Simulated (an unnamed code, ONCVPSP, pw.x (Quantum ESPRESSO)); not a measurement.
Mo: does the ONCV potential hold in the solid?

* Element: molybdenum
* Generator: ONCVPSP 4.0.1.1 (patched build)
* Type: optimised norm-conserving Vanderbilt (ONCV)
* Functional: LDA (Perdew-Wang 92)
* Relativity: scalar-relativistic
* Frozen core: [Ar] 3d10
* Valence charge: 14
* Reference configuration: 4s2 4p6 4d5 5s0.5 5p0.5
* Partial waves: 4s+5s: rc 1.75 bohr, ncon 4, nbas 8, qcut 8.9 1/bohr, 2 projectors; 4p+5p: rc 2.40 bohr, ncon 3, nbas 7, qcut 5.9 1/bohr, 2 projectors; 4d: rc 2.45 bohr, ncon 4, nbas 9, qcut 6.7 1/bohr, 3 projectors, debl 1.9 Ha
* Local potential: polynomial inside 1.20 bohr (lpopt 5, dvloc0 6 Ha)
* Core correction: Teter function fitted to the true core (icmod 2), fcfact 0.3

Atomic tests: cutoffs needed: 23 Ha and 27 Ha (the cutoffs (Ha) at which the residual kinetic energy of the hardest occupied pseudo-wave falls to 1 and 0.1 mHa per electron); ghost test: no bound ghost flagged; no localised positive-energy state flagged; largest excitation error: +2.1 meV (all-electron minus pseudo) for 4s2 4p6 4d4 5s0 5p0, out of 4 test configurations.

Crystal test: sc Mo in pw.x 7.5, no spin, 13³ k-points, Fermi–Dirac smearing 0.01 Ry, cutoffs 65/260 Ry. The reference is all-electron LAPW (unnamed code) with the same functional, mesh and smearing; V0 and B0 come from Birch–Murnaghan fits to the pressures at five volumes. Errors are pseudo minus all-electron; Δ is the rms difference of the E(V) curves that follow from these fits, minima aligned, over ±6 % about the mean V0. Mesh and smearing are coarse, so the numbers serve the comparison and aren't converged zero-temperature values; the lattice is a test structure that the element need not adopt.

```json
{"V (Å³/atom)": "15.978", "P all-electron (GPa)": "10.46", "P pseudo (GPa)": "11.16"}
{"V (Å³/atom)": "16.399", "P all-electron (GPa)": "3.97", "P pseudo (GPa)": "4.61"}
{"V (Å³/atom)": "16.819", "P all-electron (GPa)": "-1.72", "P pseudo (GPa)": "-1.13"}
{"V (Å³/atom)": "17.239", "P all-electron (GPa)": "-6.71", "P pseudo (GPa)": "-6.16"}
{"V (Å³/atom)": "17.660", "P all-electron (GPa)": "-11.07", "P pseudo (GPa)": "-10.54"}
```

All-electron: a0 = 2.555 Å (V0 = 16.69 Å³/atom), B0 = 220.1 GPa.

Pseudopotential: mean pressure error (GPa): +0.60; a0 (Å): 2.558; a0 error (%): +0.09; B0 error (%): -0.4; Δ (meV/atom): 2.2.

At the middle volume, how do free energy and pressure move when the wave cutoff is lowered (ecutrho kept at four times it)?

```json
{"cutoff (Ry)": "29", "shift of F (meV/atom)": "+1685.2", "shift of P (GPa)": "-54.79"}
{"cutoff (Ry)": "39", "shift of F (meV/atom)": "+258.0", "shift of P (GPa)": "-12.76"}
{"cutoff (Ry)": "52", "shift of F (meV/atom)": "+13.1", "shift of P (GPa)": "-1.07"}
```

The run at the middle volume (84 k-points, 9 iterations) took about 21 s on one core of a shared host (Neoverse-N1, 64 threads, 124 GiB, load 60).
